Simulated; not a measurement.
Be₄TeSe₃ polymorphs, one row open

These are results of DFT PBE, scalar-relativistic, plane waves, PAW, not measurements. All cells share a 420 eV cutoff and Γ-centred k meshes spaced about 0.3 Å⁻¹ or finer (0.25 for metals, 2π included). No spin polarisation.

All energies are static (0 K, no zero-point motion). Rows are sorted by volume; energies count from the lowest form computed. Coordination counts Se or Te atoms around Be (for each partner element, those within 1.25 times its shortest distance or 1.15 times the sum of covalent radii, where it is the nearest in units of that sum or under 1.3).

```csv
row,form,source,atoms,coordination,V (Å³/atom),gap on mesh (eV),ΔE (meV/atom)
1,I-42m,invented,8,Be 4,18.6,2.34,0
2,Pmn2_1,invented,16,Be 4,18.6,2.90,2
3,P-4m2,invented,8,Be 4,18.6,2.16,3
4,P-43m,invented,8,Be 4,18.7,2.07,7
5,R3m,invented,8,Be 4,18.7,1.67,?
```

The cell of row 5:

```
CELL_PARAMETERS angstrom
1.87656 1.08343 12.24826
-1.87656 1.08343 12.24826
0.00000 -2.16686 12.24826
ATOMIC_POSITIONS crystal
Be 0.93300 0.93300 0.93300
Be 0.18589 0.18589 0.18589
Be 0.69177 0.69177 0.69177
Be 0.43858 0.43858 0.43858
Te 0.99967 0.99967 0.99967
Se 0.24700 0.24700 0.24700
Se 0.75243 0.75243 0.75243
Se 0.49967 0.49967 0.49967
```

Q: How far above the lowest form does the open row lie?

A: 9 meV/atom, which puts it level, within the accuracy, with row 4, the highest in the table. Counting Se or Te atoms around Be, row 5 and the lowest form (row 1) both have Be 4.

An observed structure of this formula, if there is one, may be missing.

Spin–orbit coupling, which can matter for Te, is left out. Kohn–Sham gaps at this level usually fall short of measured ones. The missing spin–orbit coupling can work the other way here. Cells relaxed within their symmetry can be saddle points. Some structure types and database cells were kept out of the candidates from the start, so a known form may be missing.

Time and hardware: 10 of the runs behind this (PBE cell relaxation; inputs of 8 to 16 atoms) took 12 s to 7.2 min of wall time each (median 39 s), on one thread of Intel Xeon Platinum 8488C (Sapphire Rapids). Launch command: `dft run input.yaml --threads 1 --pin off --max-ram 2560MiB --backend cpu --events-out ev --progress --plain --runs-dir out`. The hosts were shared, and the program was a development build.
